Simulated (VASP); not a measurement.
Wanted: the native input for a VASP 6.6.1 run.

```
Task                   : single point
Functional             : rev-vdW-DF2
Potentials or basis    : VASP PAW PBE potentials, release 64 (Si, H, N)
Cutoff                 : 400 eV
k mesh                 : 1 × 1 × 1
Occupations            : gaussian, width 0.03 eV
Spin                   : no spin polarisation
Further INCAR settings : LREAL = Auto; ALGO = Fast; EDIFF = 1e-07; NBANDS = 148; ISYM = 0
```

The structure of Si48H19N lies in POSCAR:

```
Si48H19N
1.0
    7.6805938572      7.6805938572      0.0000000000
   -7.6805938572      7.6805938572      0.0000000000
    0.0000000000      0.0000000000     23.4276500000
Si H N
48 19 1
Direct
    0.6855000000      0.3150000000      0.4107000000
    0.8157000000      0.6879000000      0.4088000000
    0.0421000000      0.9588000000      0.4429000000
    0.3127000000      0.1850000000      0.4088000000
    0.9622000000      0.5427000000      0.4388000000
    0.1954000000      0.8050000000      0.4183000000
    0.4575000000      0.0380000000      0.4385000000
    0.5385000000      0.4622000000      0.4382000000
    0.8756000000      0.3896000000      0.3782000000
    0.8915000000      0.8770000000      0.3788000000
    0.1238000000      0.1091000000      0.3786000000
    0.3883000000      0.3748000000      0.3764000000
    0.1119000000      0.6278000000      0.3755000000
    0.3722000000      0.8885000000      0.3752000000
    0.6106000000      0.1248000000      0.3780000000
    0.6259000000      0.6122000000      0.3761000000
    0.9999000000      0.2494000000      0.3255000000
    0.9996000000      0.7499000000      0.3121000000
    0.2492000000      0.9998000000      0.3119000000
    0.4999000000      0.2491000000      0.3120000000
    0.2495000000      0.5002000000      0.3242000000
    0.5000000000      0.7507000000      0.3240000000
    0.7510000000      0.0003000000      0.3255000000
    0.7503000000      0.4992000000      0.3120000000
    0.8729000000      0.1273000000      0.2652000000
    0.8764000000      0.6240000000      0.2563000000
    0.1225000000      0.8766000000      0.2560000000
    0.3753000000      0.1232000000      0.2563000000
    0.1260000000      0.3725000000      0.2649000000
    0.3733000000      0.6267000000      0.2645000000
    0.6278000000      0.8742000000      0.2649000000
    0.6237000000      0.3756000000      0.2563000000
    0.7514000000      0.2486000000      0.2023000000
    0.7488000000      0.7514000000      0.2025000000
    0.9954000000      0.0046000000      0.2026000000
    0.2485000000      0.2513000000      0.2024000000
    0.0039000000      0.4962000000      0.2028000000
    0.2509000000      0.7490000000      0.2024000000
    0.5038000000      0.9962000000      0.2028000000
    0.4963000000      0.5037000000      0.2027000000
    0.8750000000      0.3750000000      0.1455000000
    0.8750000000      0.8750000000      0.1455000000
    0.1250000000      0.1250000000      0.1455000000
    0.3750000000      0.3750000000      0.1455000000
    0.1250000000      0.6250000000      0.1455000000
    0.3750000000      0.8750000000      0.1455000000
    0.6250000000      0.1250000000      0.1455000000
    0.6250000000      0.6250000000      0.1455000000
    0.9516000000      0.2984000000      0.1067000000
    0.7984000000      0.4516000000      0.1067000000
    0.9516000000      0.7984000000      0.1067000000
    0.7984000000      0.9516000000      0.1067000000
    0.2016000000      0.0484000000      0.1067000000
    0.0484000000      0.2016000000      0.1067000000
    0.4516000000      0.2984000000      0.1067000000
    0.2984000000      0.4516000000      0.1067000000
    0.2016000000      0.5484000000      0.1067000000
    0.0484000000      0.7016000000      0.1067000000
    0.4516000000      0.7984000000      0.1067000000
    0.2984000000      0.9516000000      0.1067000000
    0.7016000000      0.0484000000      0.1067000000
    0.5484000000      0.2016000000      0.1067000000
    0.7016000000      0.5484000000      0.1067000000
    0.5484000000      0.7016000000      0.1067000000
    0.3235000000      0.6778000000      0.4867000000
    0.1870000000      0.7078000000      0.5161000000
    0.2963000000      0.8159000000      0.5150000000
    0.2574000000      0.7448000000      0.4923000000
```

The cell was built by a generator and needn't be a form met in nature.

One way to write it, as run:

INCAR

```
SYSTEM = Si48H19N
AGGAC = 0.0 ; ALGO = Fast
EDIFF = 1E-7 ; ENCUT = 400
GGA = MK ; ISIF = 2
ISMEAR = 0 ; ISYM = 0
LASPH = .TRUE. ; LCHARG = .FALSE.
LREAL = Auto ; LUSE_VDW = .TRUE.
LWAVE = .FALSE. ; NBANDS = 148
NELM = 100 ; PARAM1 = 0.1234
PARAM2 = 0.711357 ; PREC = Accurate
SIGMA = 0.03 ; ZAB_VDW = -1.8867
```

KPOINTS

```
k-points
0
G
  1 1 1
  0 0 0
```

Potentials or basis: VASP PAW PBE potentials, release 64 (Si, H, N).

Run with:

```console
$ cat potpaw_PBE.64/Si/POTCAR potpaw_PBE.64/H/POTCAR potpaw_PBE.64/N/POTCAR > POTCAR
$ mpirun -np 8 vasp_gam > vasp.out
```

Results of the run:

```json
{"Largest force": "0.364 eV/Å", "Band gap on the k mesh": "0.47 eV, direct"}
```

Caveat: the PAW data sets were made with another functional, which shifts forces and pressure a little.

It took 4.5 min on 8 MPI ranks on Intel(R) Xeon(R) 6975P-C (Granite Rapids) (shared host), peak memory 0.86 GiB a rank.
